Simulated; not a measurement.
**zincblende-structured LaN: what the numbers say**

The computed numbers are results of r²SCAN, scalar-relativistic (no spin polarisation) in a plane-wave PAW code at 500 eV, Γ-centred 8×8×8 mesh, 0.05 eV Gaussian smearing. The datasets are the program's generated set soft_2.

The start was a prototype's sites filled with these elements. The Crystallography Open Database lists the compound in space group Fm-3m (rock salt), so this is a trial structure.

The relaxed structure (symmetry read at 0.01 Å). The structure is cubic, space group F-43m (No. 216). Conventional cell: a = 5.605 Å, b = 5.605 Å, c = 5.605 Å, α = 90.00°, β = 90.00°, γ = 90.00°. La (site symmetry -43m) has 4 N at 2.43 Å as nearest neighbours. Around N (site symmetry -43m) lie 4 La at 2.43 Å. (Neighbours are counted to 15 % beyond the shortest distance.)

Results at this level of theory:

| Property | Result |
| --- | --- |
| Volume | 22.01 Å³/atom |
| Band gap | 1.51 eV |
| Smallest direct gap | 2.51 eV |
| Bader charges | La 1.77; N -1.77 e |
| f electrons (orthogonalised atomic orbitals) | La 0.24 |
| Formation energy from the elements (0 K, uncorrected) | -1.44 eV/atom |
| Bulk modulus (Birch–Murnaghan) | 90 GPa |
| Pressure derivative B0′ | 3.6 |
| Shear modulus (Hill) | 18.6 GPa |
| Young's modulus | 52 GPa |
| Poisson's ratio | 0.40 |
| Elastically stable | yes |

Should it be a metal or an insulator?

Formal charges La³⁺, N³⁻ balance and leave closed shells on every ion, so a band insulator is expected, and the gap is 1.51 eV.

It is indirect: 1.51 eV, against 2.51 eV for the smallest direct gap. Within 0.6 eV of the edges the projected states are 75 % N 2p at the top of the valence band and 52 % La 6s at the bottom of the conduction band. The valence edge mixes anion p with metal states, so the bond is partly covalent and the gap isn't a plain transfer from N to La.

How ionic is it?

Bader charges against formal ones: La +1.77 (+3), N −1.77 (−3). The cations give up 59 % of the formal charge; Bader charges stay under formal ones because the anions' density reaches into the cations' basins, the more so the higher the formal charge and the softer the anion.

How stiff is it, in energy terms?

B0·V0 = 89.9 GPa × 22.01 Å³ = 12.35 eV/atom sets the scale: near the minimum ΔE ≈ ½ B0 V0 x², with x = V/V0 − 1, and a pressure of 0.9 GPa squeezes the volume by about 1 %. At the ends of the curve: x = −4.0 % predicts 9.9 meV/atom and the run gives 10.5; x = +7.0 % predicts 30.3 meV/atom and the run gives 27.3. The curve is steeper than the parabola on the compressed side and flatter on the expanded side: the bulk modulus rises with pressure.

Which Debye temperature follows from the elastic moduli?

K = 90 GPa and G = 18.6 GPa (Hill). With a density of 5.769 g/cm³ (mean mass 76.5 u, 22.01 Å³/atom), K = 89.9 and G = 18.60 GPa from the unrounded constants, v_l = √((K + 4G/3)/ρ) = 4460 m/s and v_t = √(G/ρ) = 1800 m/s. The mean [(1/v_l³ + 2/v_t³)/3]^(−1/3) is 2030 m/s, and θ_D = (ħ/k_B)(6π²/V)^(1/3) v_m ≈ 220 K, with V the volume an atom.

Semilocal functionals underestimate band gaps, commonly by a third or more. Scalar-relativistic only: spin–orbit splittings of the heavy atoms' levels are missing.

Wall times with 2 atoms in the input, where recorded: r2SCAN single point (6 runs), 2.5 to 16 s each; r2SCAN elastic-constant run, 53 s. They ran on 2 threads of Arm Neoverse V1. Launch command: `dft run input.yaml --threads 2 --pin off --max-ram 2662MiB --backend cpu --events-out ev --progress --plain --runs-dir out`. This isn't a like-for-like benchmark. The hosts were shared, and the program was a development build.
